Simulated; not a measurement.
A trial cell of Y4F3, before relaxation:

```cif
data_structure
_symmetry_space_group_name_H-M 'P-42m'
_symmetry_Int_Tables_number 111
_cell_length_a 4.9529
_cell_length_b 4.9529
_cell_length_c 5.1263
_cell_angle_alpha 90.000
_cell_angle_beta 90.000
_cell_angle_gamma 90.000
_cell_volume 125.76
loop_
_atom_site_label
_atom_site_type_symbol
_atom_site_symmetry_multiplicity
_atom_site_Wyckoff_symbol
_atom_site_fract_x
_atom_site_fract_y
_atom_site_fract_z
_atom_site_occupancy
Y1 Y 4 n 0.25549 0.25549 0.25972 1
F1 F 1 a 0.00000 0.00000 0.00000 1
F2 F 1 c 0.00000 0.00000 0.50000 1
F3 F 1 d 0.50000 0.50000 0.00000 1
```

Computed with DFT PBE, scalar-relativistic, plane waves, PAW. Cutoff 420 eV, Gaussian smearing, Γ-centred meshes. Cell and atoms relax first on a coarse mesh, the cell is then made exact in the group found at 0.06 to 0.08 Å, and last on a converged mesh; the steps can't lower the symmetry of their start. No spin polarisation.

A guess keeps its type if space group and coordination stay and the shape of the cell changes little (axis ratios within about 15 %, angles within 6°); the volume may change.

Question: Does this structure survive the relaxation?

Answer: It keeps its type. The symmetry stays P-42m (No. 111). The volume per atom grows by 24.1 %, from 18.0 to 22.3 Å³. The shortest distance goes from 2.17 Å (Y–F) to 2.31 Å (Y–F). The ratio c/a of the conventional cell changes by a factor of 0.95. Counting neighbours within 15 % of an atom's shortest distance, the start has F 4/6, Y 3 and the end F 4/6, Y 3.

Energies over the elements count from the elements' standard structures at the same level (F₂ as a molecule), with no fitted energy shifts.

Question: At what energy does it end?

Answer: −2.18 eV/atom. It lies below the elements, which doesn't yet make it stable against other compounds or structures.

The last run used a 6×6×6 mesh for its 7-atom cell and Gaussian smearing of 0.10 eV. An odd number of electrons in the primitive cell allows no gap without spin; a larger cell or a magnetic state could open one. A later test with randomly moved atoms came back to the same energy, though modes that don't fit the test's cell weren't probed.

In counts of neighbours, a slash parts the counts of unlike sites.

Wall time of the runs with 7 atoms in the input, where recorded: PBE single point (2 runs), 49 to 58 s each; PBE cell relaxation (2 runs), 29 to 80 s each. They ran on one thread of Intel Xeon at 2.7 GHz. Launch command: `dft run input.yaml --threads 1 --pin off --max-ram 2560MiB --backend cpu --events-out ev --progress --plain --runs-dir out`. This isn't a like-for-like benchmark. The hosts were shared, and the program was a development build.
